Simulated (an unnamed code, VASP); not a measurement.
# B64IN63 (I_N) in two plane-wave programs, part 2 of 2

One calculation is typed for both programs; each brings its own data sets. How far apart do they land? The cell is taken from a series of runs on this material, whose earlier steps may have relaxed, scaled, displaced or heated it; both programs get it as it stands.

VASP 6.6.1 and the unnamed code.

So far. Step 2 (VASP: single point, PBE): The run ends at a pressure of 10.96 GPa, with forces up to 0.026 eV/Å.

### 3. The unnamed code: single point, PBE

Level of this step: the unnamed code beside VASP: Kohn-Sham DFT, plane waves, PBE (unnamed code).

The unnamed code runs on its PAW soft_1 files.

The same cell, functional, mesh and smearing now go to the unnamed code.

The input, input.yaml:

```yaml
crystal:
  lattice:
    - [0.0, 7.24813752, 7.24813752]
    - [7.24813752, 0.0, 7.24813752]
    - [7.24813752, 7.24813752, 0.0]
  atoms:
    - { symbol: B, position: [0.00063356968, 0.00023210489, -0.0002112678] }
    - { symbol: "N", position: [0.06269874856, 0.06279246759, 0.06234441504] }
    - { symbol: B, position: [-0.00045929825, 0.00210851088, 0.24917001266] }
    - { symbol: "N", position: [0.06174496093, 0.06463151723, 0.31138754083] }
    - { symbol: B, position: [-0.00297497279, 0.0054907233, 0.49896081395] }
    - { symbol: "N", position: [0.0617429221, 0.06463961682, 0.56267435277] }
    - { symbol: B, position: [-0.00046746332, 0.0021127457, 0.74962336616] }
    - { symbol: "N", position: [0.06269216231, 0.06279518737, 0.81261158898] }
    - { symbol: B, position: [-0.00046480393, 0.24961826775, 0.00166624616] }
    - { symbol: "N", position: [0.06173584271, 0.31182312335, 0.06420455322] }
    - { symbol: B, position: [-9.679978e-05, 0.24998962852, 0.24955997667] }
    - { symbol: "N", position: [0.06276993277, 0.31285141353, 0.31241587106] }
    - { symbol: B, position: [-9.310122e-05, 0.25000437661, 0.5009856568] }
    - { symbol: "N", position: [0.06175011189, 0.31183434026, 0.56267835732] }
    - { symbol: B, position: [-0.00046750156, 0.24962681809, 0.74962176892] }
    - { symbol: N_g, position: [0.06246466216, 0.31254514964, 0.81271900165] }
    - { symbol: B, position: [-0.00295409108, 0.49939875966, 0.00504934172] }
    - { symbol: "N", position: [0.06173742873, 0.56312146802, 0.06420799769] }
    - { symbol: B, position: [-9.068699e-05, 0.50143276947, 0.24956280887] }
    - { symbol: "N", position: [0.06175286497, 0.56312107186, 0.31139025134] }
    - { symbol: B, position: [-0.00296949507, 0.49940883068, 0.49895924846] }
    - { symbol: "N", position: [0.05517535841, 0.56218427643, 0.56173114197] }
    - { symbol: B, position: [-0.00288271724, 0.49979211812, 0.75177213631] }
    - { symbol: "N", position: [0.05515355237, 0.56219605195, 0.82136591723] }
    - { symbol: B, position: [-0.00047371514, 0.75006547614, 0.00167772322] }
    - { symbol: "N", position: [0.06269101728, 0.81305576392, 0.06235031491] }
    - { symbol: B, position: [-0.00046769653, 0.75006462924, 0.24917899915] }
    - { symbol: "N", position: [0.062463788, 0.813162744, 0.31209636289] }
    - { symbol: B, position: [-0.00287646813, 0.75222218439, 0.49933756493] }
    - { symbol: "N", position: [0.0551533868, 0.8218150809, 0.56174376054] }
    - { symbol: B, position: [-0.00291574013, 0.75222932155, 0.75178041014] }
    - { symbol: "N", position: [0.06245376466, 0.81316541227, 0.81272768128] }
    - { symbol: B, position: [0.24964024426, 0.00021871194, -0.00021470992] }
    - { symbol: "N", position: [0.31264972916, 0.06296118676, 0.0625414485] }
    - { symbol: B, position: [0.24931903176, 0.00547944673, 0.24668783232] }
    - { symbol: "N", position: [0.3130427158, 0.06462621158, 0.31138881286] }
    - { symbol: B, position: [0.24931995627, 0.00549056654, 0.49895443571] }
    - { symbol: "N", position: [0.31265160956, 0.06297172118, 0.56229435723] }
    - { symbol: B, position: [0.24963267372, 0.00022031359, 0.75081079263] }
    - { symbol: "N", position: [0.31265296934, 0.06216242326, 0.81281300897] }
    - { symbol: B, position: [0.24930265188, 0.24712856011, 0.00506239976] }
    - { symbol: "N", position: [0.31303998971, 0.31181650229, 0.06420768849] }
    - { symbol: B, position: [0.25135050712, 0.24998398494, 0.24956515355] }
    - { symbol: "N", position: [0.3130389401, 0.31182552593, 0.31139293407] }
    - { symbol: B, position: [0.24931812075, 0.24710776654, 0.49897059021] }
    - { symbol: N_e, position: [0.31211829782, 0.30523983463, 0.56172426504] }
    - { symbol: B_f, position: [0.24969877006, 0.24720437125, 0.75176188716] }
    - { symbol: "N", position: [0.31210800152, 0.30522176841, 0.82137198683] }
    - { symbol: B, position: [0.24930538715, 0.49938658092, 0.00505929001] }
    - { symbol: "N", position: [0.31265032699, 0.56273144699, 0.06253835391] }
    - { symbol: B, position: [0.24932077749, 0.49940865504, 0.24667696988] }
    - { symbol: "N", position: [0.31211827459, 0.56217305168, 0.30480402993] }
    - { symbol: B_d, position: [0.2322713629, 0.48231738924, 0.48188696656] }
    - { symbol: I_c, position: [0.31272421649, 0.56286049912, 0.56247513627] }
    - { symbol: B, position: [0.23221806625, 0.48226736745, 0.8041209159] }
    - { symbol: "N", position: [0.31209407039, 0.56219346479, 0.82137121451] }
    - { symbol: B, position: [0.24963213004, 0.75124387511, -0.00021328981] }
    - { symbol: "N", position: [0.31265148627, 0.81325307316, 0.06172126011] }
    - { symbol: B, position: [0.24969892689, 0.75219507629, 0.24676715651] }
    - { symbol: "N", position: [0.31210101716, 0.82178450119, 0.30480761441] }
    - { symbol: B, position: [0.23222792635, 0.80446746464, 0.48188095929] }
    - { symbol: "N", position: [0.31208742924, 0.82180674096, 0.56175080869] }
    - { symbol: B, position: [0.24969682629, 0.75222249207, 0.75178803691] }
    - { symbol: "N", position: [0.3126516421, 0.81326096009, 0.81282134747] }
    - { symbol: B, position: [0.50115824948, 0.00021918448, -0.00021608362] }
    - { symbol: "N", position: [0.56297013985, 0.06279037552, 0.06234430418] }
    - { symbol: B, position: [0.49998555329, 0.00210421265, 0.24917152374] }
    - { symbol: "N", position: [0.56297326957, 0.06278643275, 0.31232849973] }
    - { symbol: B, position: [0.50116908683, 0.00021843435, 0.49927056368] }
    - { symbol: "N", position: [0.56318292609, 0.06215216442, 0.56228556856] }
    - { symbol: B, position: [0.50011491605, 0.00083065344, 0.74974537702] }
    - { symbol: "N", position: [0.56317532968, 0.06215983712, 0.81281529465] }
    - { symbol: B, position: [0.49998330445, 0.24961853419, 0.00166487094] }
    - { symbol: "N", position: [0.56297206896, 0.31277421705, 0.06234184983] }
    - { symbol: B, position: [0.4999861182, 0.24961655018, 0.24916684856] }
    - { symbol: "N", position: [0.56309062278, 0.31253545541, 0.31208694117] }
    - { symbol: B, position: [0.50214519536, 0.24718164211, 0.49932417312] }
    - { symbol: "N", position: [0.57170384214, 0.30525148009, 0.56172637085] }
    - { symbol: B, position: [0.50213861337, 0.24719171195, 0.75177182077] }
    - { symbol: "N", position: [0.56307268439, 0.31254500973, 0.8127194399] }
    - { symbol: B, position: [0.5011676629, 0.49971564593, -0.00022381739] }
    - { symbol: "N", position: [0.56318339633, 0.56273299451, 0.06170378022] }
    - { symbol: B, position: [0.50214673103, 0.49978501016, 0.24673291489] }
    - { symbol: "N", position: [0.57170426881, 0.56217653415, 0.30479923361] }
    - { symbol: B, position: [0.55433114178, 0.48234278935, 0.48188072947] }
    - { symbol: "N", position: [0.57171523485, 0.56218591657, 0.5617389385] }
    - { symbol: B, position: [0.50212799806, 0.49978743031, 0.75177636816] }
    - { symbol: "N", position: [0.56317373898, 0.56273551803, 0.81281491882] }
    - { symbol: B, position: [0.50011190718, 0.75019382663, 0.00038380973] }
    - { symbol: "N", position: [0.56317457358, 0.81325614704, 0.06171903285] }
    - { symbol: B, position: [0.50214372029, 0.75219569917, 0.24675769865] }
    - { symbol: "N", position: [0.56308052763, 0.8131590152, 0.31209769321] }
    - { symbol: B, position: [0.50213090776, 0.7522172803, 0.49933041187] }
    - { symbol: "N", position: [0.56317133404, 0.81325955579, 0.5622885555] }
    - { symbol: B, position: [0.50010789194, 0.7501939178, 0.7497498079] }
    - { symbol: "N", position: [0.56277070177, 0.81285472381, 0.81240653458] }
    - { symbol: B_b, position: [0.7501527019, 0.00022390537, -0.00021240825] }
    - { symbol: N_a, position: [0.81276967836, 0.06285169586, 0.06240970389] }
    - { symbol: B, position: [0.75015331889, 0.00022135921, 0.25027866763] }
    - { symbol: "N", position: [0.81271337437, 0.06278682607, 0.31233015104] }
    - { symbol: B, position: [0.75014692009, 0.00021881505, 0.49927410286] }
    - { symbol: "N", position: [0.8128801555, 0.06297780478, 0.56229256875] }
    - { symbol: B, position: [0.75013821324, 0.00022332767, 0.75080670506] }
    - { symbol: "N", position: [0.81270176433, 0.06279280653, 0.81261378967] }
    - { symbol: B, position: [0.75014753987, 0.25071956177, -0.00021188125] }
    - { symbol: "N", position: [0.8127121, 0.31277372322, 0.06234259766] }
    - { symbol: B, position: [0.75203392332, 0.24961371682, 0.2491696815] }
    - { symbol: "N", position: [0.81454604888, 0.31182661683, 0.31138943808] }
    - { symbol: B, position: [0.7553978552, 0.24712647281, 0.49896217723] }
    - { symbol: "N", position: [0.81454349593, 0.31182786533, 0.56268045124] }
    - { symbol: B, position: [0.75202176826, 0.24962103816, 0.74962214956] }
    - { symbol: "N", position: [0.81270331259, 0.31277942142, 0.81261208773] }
    - { symbol: B, position: [0.75014792044, 0.49971613437, -0.0002251377] }
    - { symbol: "N", position: [0.81288384494, 0.56272840163, 0.06254077426] }
    - { symbol: B, position: [0.75539411265, 0.49940299841, 0.24668204726] }
    - { symbol: "N", position: [0.81454805069, 0.56311483618, 0.31138937607] }
    - { symbol: B, position: [0.7554113948, 0.49939255312, 0.49895782247] }
    - { symbol: "N", position: [0.8128911605, 0.5627320679, 0.56229351588] }
    - { symbol: B, position: [0.75014412242, 0.49972535629, 0.7507972311] }
    - { symbol: "N", position: [0.81208421304, 0.56273177552, 0.81281481186] }
    - { symbol: B, position: [0.75013931223, 0.75124071582, -0.00021272734] }
    - { symbol: "N", position: [0.81270146049, 0.81305324657, 0.06235205045] }
    - { symbol: B, position: [0.75202343184, 0.75006054811, 0.24917995522] }
    - { symbol: "N", position: [0.81270395328, 0.81304890657, 0.31234020356] }
    - { symbol: B, position: [0.75014233814, 0.75123588382, 0.49928226754] }
    - { symbol: "N", position: [0.81208223608, 0.81325730584, 0.56229120987] }
    - { symbol: B, position: [0.75075924816, 0.75018493027, 0.74974963554] }
    - { symbol: "N", position: [0.81206313139, 0.81326314325, 0.81282260356] }
basis:
  ecutwfc: 420
  xc_grid: 2
hamiltonian:
  xc: pbe
  pseudopotentials: { kind: paw, paw: { folder: soft_1 } }
kpoints:
  mp_grid: { grid: [1, 1, 1] }
scf:
  occupations: { method: fermi_dirac, width: 0.01 }
  max_iter: 100
output:
  forces: true
  eigenvalues: true
  core_levels:
    shells:
      N_a: "1s"
      B_b: "1s"
      I_c: "3d"
      B_d: "1s"
      N_e: "1s"
      B_f: "1s"
      N_g: "1s"
    eps_inf: 4.64
```

On the command line:

```console
$ dft run input.yaml --threads 4 --pin off --max-ram 11304MiB --backend cpu --events-out ev --progress --plain --runs-dir out
```

Numbers of over 12 decimals in the logs are rounded to 6 here.

Log:

```text
Engine: dft, aarch64-unknown-linux-gnu
Pseudopotentials: kind: paw
Pseudopotential: B, paw, valence charge 3, recommended cutoff 420 eV (normal), soft_1/B.paw
Pseudopotential: N, paw, valence charge 5, recommended cutoff 420 eV (normal), soft_1/N.paw
Pseudopotential: I, paw, valence charge 17, recommended cutoff 420 eV (normal), soft_1/I.paw
Functional definition: PBE
  parameter kappa = 0.804
  parameter beta = 0.066725
  exchange = pbe_x(kappa = kappa, mu = beta*pi^2/3)
  correlation = pbe_c(beta = beta)
Crystal: 128 atoms, lattice volume = 761.569 Å³
Basis set: ecut = 420 eV, 14841 PW (Γ), exchange–correlation on 144×144×144 points (8 copies of the dense FFT grid, shifted against one another)
Bands: 390, of which v1, the nominal top of the filled ones, is band 262 counted from 1 (261 counted from 0)
Symmetry: 1 space group operations
Space group: P1 (ITA 1), of the structure as read, at distance tolerance 9.1e-5 Å
k-points: 1
Non-local potential: B, projectors of the file, l = 0: 2, l = 1: 2, l = 2: 1
Non-local potential: N, projectors of the file, l = 0: 2, l = 1: 2, l = 2: 1
Non-local potential: I, projectors of the file, l = 0: 2, l = 1: 2, l = 2: 2, l = 3: 1
PAW form: soft (Blöchl's): semilocal exchange-correlation on the pseudo side does not see the compensation charge
PAW one-centre angular grid: B, 110 points (default); XC on 64 Gauss nodes
PAW one-centre angular grid: N, 110 points (default); XC on 64 Gauss nodes
PAW one-centre angular grid: I, 590 points (default); XC on 64 Gauss nodes
Initial density: superposition of atomic densities (chi_scale 0.1, normalization cell, long waves kept (reshape's long-wave potential 0.09 eV rms))
Initial wavefunctions: pseudopotential atomic-orbital guess
Functional: x = pbe(κ = 0.804, μ = 0.219515), c = pbe(β = 0.066725)
SCF iter   1: F=—  HF=-41854.002712 eV  |F-HF|=—  |Δ(HF+E_count)|=         —  Δρ=1.46e-1  dr2=1.35e2  ethr=3.10e-3  ⟨swp⟩=5.0  Hψ=1546  notcnv=0  defer=76
preconditioner: auto → Resta (q_TF=auto, 2.563 Å⁻¹)  ε∞=3.9  [insulator: Δε(μ)=0.929 eV  Ē_g=18.069 eV  σ=0.010 eV  W_gap=1.00  n_scr=180 (ndim 8)  ℏωp=30.5 eV  f_vac=0.000  D(μ)=0.00/eV (n_scr^D=0)  ε∞_Penn≈3.9]
SCF iter   2: F=—  HF=-41815.205407 eV  |F-HF|=—  |Δ(HF+E_count)|=    3.88e1  Δρ=6.45e-2  dr2=2.17e1  ethr=3.10e-3  ⟨swp⟩=3.0  Hψ=715  notcnv=0  defer=123
SCF iter   3: F=—  HF=-41810.203367 eV  |F-HF|=—  |Δ(HF+E_count)|=    5.00e0  Δρ=2.33e-2  dr2=3.05e0  ethr=3.10e-3  ⟨swp⟩=2.0  Hψ=454  notcnv=0  defer=123
SCF iter   4: F=—  HF=-41809.858559 eV  |F-HF|=—  |Δ(HF+E_count)|=   3.45e-1  Δρ=3.13e-3  dr2=3.73e-2  ethr=5.81e-4  ⟨swp⟩=3.0  Hψ=534  notcnv=0  defer=123
SCF iter   5: F=—  HF=-41809.904226 eV  |F-HF|=—  |Δ(HF+E_count)|=   4.57e-2  Δρ=5.55e-4  dr2=1.59e-3  ethr=7.11e-6  ⟨swp⟩=3.0  Hψ=539  notcnv=0  defer=123
SCF iter   6: F=—  HF=-41809.905021 eV  |F-HF|=—  |Δ(HF+E_count)|=   7.95e-4  Δρ=1.95e-4  dr2=2.09e-4  ethr=3.04e-7  ⟨swp⟩=2.0  Hψ=531  notcnv=0  defer=123
SCF iter   7: F=—  HF=-41809.904987 eV  |F-HF|=—  |Δ(HF+E_count)|=   3.34e-5  Δρ=4.99e-5  dr2=1.36e-5  ethr=3.99e-8  ⟨swp⟩=2.0  Hψ=524  notcnv=0  defer=123
SCF iter   8: F=—  HF=-41809.904798 eV  |F-HF|=—  |Δ(HF+E_count)|=   1.89e-4  Δρ=1.16e-5  dr2=5.44e-7  ethr=2.60e-9  ⟨swp⟩=2.0  Hψ=652  notcnv=0  defer=123
SCF iter   9: F=-41809.904799 eV  HF=-41809.904799 eV  |F-HF|=2.57e-8  |Δ(HF+E_count)|=   1.07e-6  Δρ=2.33e-6  dr2=3.12e-8  ethr=1.91e-11  ⟨swp⟩=23.0  Hψ=3081  notcnv=0
SCF 1 converged in 9 iterations: F = -41809.904799 eV  dr2 = 3.12e-8
  greatest PAW one-centre occupation: 0.999 electrons in one spin orbital (limit 2), on the I atom at site 53 (counted from 0), in its partial waves of l = 2
── core hole 1/7: 1s of N_g 15 ──
── 1s of N_g 15: 384.233 eV over the cell without the hole, in 10 iterations ──
── core hole 2/7: 1s of N_e 45 ──
── 1s of N_e 45: 384.445 eV over the cell without the hole, in 12 iterations ──
── core hole 3/7: 1s of B_f 46 ──
── 1s of B_f 46: 176.618 eV over the cell without the hole, in 12 iterations ──
── core hole 4/7: 1s of B_d 52 ──
── 1s of B_d 52: 175.353 eV over the cell without the hole, in 12 iterations ──
── core hole 5/7: 3d of I_c 53 ──
── 3d of I_c 53: 607.561 eV over the cell without the hole, in 9 iterations ──
── core hole 6/7: 1s of B_b 96 ──
── 1s of B_b 96: 176.386 eV over the cell without the hole, in 11 iterations ──
── core hole 7/7: 1s of N_a 97 ──
── 1s of N_a 97: 384.138 eV over the cell without the hole, in 10 iterations ──
SCF converged after 9 iterations
Free energy (F): -41809.904799 eV
Harris-Foulkes:  -41809.904799 eV  (|F-HF|=2.57e-8)
Internal energy: -41809.904799 eV  (E = F + TS)
E sigma→0 (E₀):  -41809.904799 eV
Fermi energy:    15.529067 eV
--- Per-component energies (eV) ---
  E_band       = 1554.232712
  E_kinetic    = 11842.084600
  E_local      = -11674.244142  (includes V_loc(G=0)·N_el)
[...]
atom  81  B       0.00390967    -0.00357184     0.00409291
  atom  82  N      -0.00112181     0.00334756    -0.00251190
  atom  83  B       0.00035409    -0.00053825    -0.00153925
  atom  84  N       0.00371862     0.00260771     0.00167490
  atom  85  B      -0.00525898     0.00183582    -0.00026350
  atom  86  N      -0.00143308    -0.00167192    -0.00136796
  atom  87  B       0.00236449    -0.00009593     0.00183460
  atom  88  N      -0.00324323     0.00201253    -0.00133114
  atom  89  B      -0.00192520    -0.00219444     0.00187208
  atom  90  N       0.00191836     0.00325201     0.00119844
  atom  91  B      -0.00026656    -0.00610482     0.00035848
  atom  92  N      -0.00042366     0.00042233     0.00224098
  atom  93  B       0.00459508     0.00371176    -0.00027410
  atom  94  N      -0.00368451    -0.00122162     0.00159269
  atom  95  B       0.00248290     0.00222678     0.00242595
  atom  96  N      -0.00113576     0.00058881    -0.00012180
  atom  97  B_b    -0.00215267    -0.00570423    -0.00438790
  atom  98  N_a    -0.00022550     0.00072592    -0.00017604
  atom  99  B       0.00500086     0.00245392    -0.00371062
  atom 100  N      -0.00349130    -0.00275455     0.00129112
  atom 101  B       0.00343826     0.00194830    -0.00505038
  atom 102  N      -0.00023733     0.00066730     0.00351491
  atom 103  B      -0.00206942    -0.00427371    -0.00520939
  atom 104  N       0.00221812     0.00375078     0.00260320
  atom 105  B       0.00332494    -0.00438945     0.00370563
  atom 106  N      -0.00274013     0.00169915    -0.00306807
[...]
atom 121  B      -0.00234428    -0.00584702    -0.00370734
  atom 122  N       0.00277483     0.00287070     0.00335155
  atom 123  B      -0.00048270     0.00048385    -0.00297751
  atom 124  N      -0.00284678    -0.00272774     0.00363075
  atom 125  B       0.00621624     0.00118651    -0.00152999
  atom 126  N      -0.00370306    -0.00105816     0.00210878
  atom 127  B       0.00438334    -0.00437127    -0.00267216
  atom 128  N       0.00032668     0.00391802     0.00327823
  max |Σ_I F_I| component: 6.07e-7 eV/Å
--- Band table (eV) ---
  k-point 0: bands = [... 258 lower, 11.6933, 11.6936, 11.6943, 15.1131, 15.9519, 15.9520, 16.7910, 16.7929, ... 124 higher]
--- Core levels from the valence top (the input states a gap; a hole's nearest image at 10.3 Å) ---
  the holes have spin, beside a run without
  atom         alike  shell      binding/eV   shift/eV difference/eV images/eV   SCF
  N_g 15           1     1s         399.807     +0.000       384.233    +0.491    10
  N_e 45           1     1s         400.010     +0.203       384.445    +0.491    12
  B_f 46           1     1s         192.183     +0.000       176.618    +0.491    12
  B_d 52           1     1s         190.850     -1.332       175.353    +0.491    12
  I_c 53           1     3d         623.140     +0.000       607.561    +0.491     9
  B_b 96           1     1s         191.959     -0.224       176.386    +0.491    11
  N_a 97           1     1s         399.710     -0.097       384.138    +0.491    10
  the dataset of N_g with a 1s hole: scattering error 0.003 eV (0.001 eV in the local channel); free atom: scalar-relativistic, large and small components
  the dataset of N_e with a 1s hole: scattering error 0.003 eV (0.001 eV in the local channel); free atom: scalar-relativistic, large and small components
  the dataset of B_f with a 1s hole: scattering error 0.000 eV (0.000 eV in the local channel); free atom: scalar-relativistic, large and small components
  the dataset of B_d with a 1s hole: scattering error 0.000 eV (0.000 eV in the local channel); free atom: scalar-relativistic, large and small components
  the dataset of I_c with a 3d hole: scattering error 0.008 eV; free atom: scalar-relativistic, large and small components
  the two lines of I_c's 3d: 3d3/2 +6.869 eV and 3d5/2 -4.579 eV off its levels, 2 : 3 in strength
  the dataset of B_b with a 1s hole: scattering error 0.000 eV (0.000 eV in the local channel); free atom: scalar-relativistic, large and small components
  the dataset of N_a with a 1s hole: scattering error 0.003 eV (0.001 eV in the local channel); free atom: scalar-relativistic, large and small components
  the highest filled level without a hole stands at 15.1131 eV, at the point (0.0000, 0.0000, 0.0000)
  N_g 15 1s: the alignment adds -0.0302 eV (standard deviation 0.0201 over 41 far atoms)
  N_e 45 1s: the alignment adds -0.0386 eV (standard deviation 0.0235 over 36 far atoms)
  B_f 46 1s: the alignment adds -0.0389 eV (standard deviation 0.0180 over 37 far atoms)
  B_d 52 1s: the alignment adds -0.1065 eV (standard deviation 0.0210 over 32 far atoms)
  I_c 53 3d: the alignment adds -0.0247 eV (standard deviation 0.0133 over 41 far atoms)
  B_b 96 1s: the alignment adds -0.0307 eV (standard deviation 0.0224 over 41 far atoms)
  N_a 97 1s: the alignment adds -0.0322 eV (standard deviation 0.0188 over 41 far atoms)
  a level is its difference with the images' term at an eps_inf of 4.64, the alignment and the highest filled level
```

The job ended after 3.9 min (4 threads of Arm Neoverse V1, shared host; peak memory 2 GiB).

### 4. Differences

Known differences besides the potentials themselves: the data sets hold 524 valence electrons in the unnamed code (on its PAW soft_1 files) and 514 in VASP; the cutoff is 420 eV in the unnamed code and 520 eV in VASP (PREC = Accurate, projectors in real space). Total energies have different zeros and are not compared.

Both answers:

```tsv
quantity	unnamed code	VASP	difference
gap on the k mesh (eV)	0.839	0.835	+0.004
```

The largest component of a force difference here is 21 meV/Å. A gap on the mesh is an upper bound, since the band edges may lie between its points.

### 5. Results

```yaml
difference_in_gap_on_the_k_mesh_single_point_pbe: 0.0041 eV
```

**Reading.** The difference in gap on the k mesh is 0.0041 eV (single point, PBE), within the 0.08 eV picked in this series as the mark of a large difference. The data sets hold unlike numbers of valence electrons (524 in the unnamed code and 514 in VASP), so part of the differences may come from the potentials. Such differences can come from data sets, numerical settings and the points named under the comparisons, not from the functional's error against experiment.

[Lines on the potential files, build, host, timing and source positions are cut from VASP's logs without a mark.]

[Logs are printed without paths, hosts, clocks, repeated set-up lines and the standing remarks that a program may print on its own settings, such as how far it seeks lower states.]

[Hosts, paths, dates, database ids (printed as entryN), source tags and the programs' standing remarks are cut or masked in the printed files.]

[VASP runs that did not converge can be left out without a line of their own.]
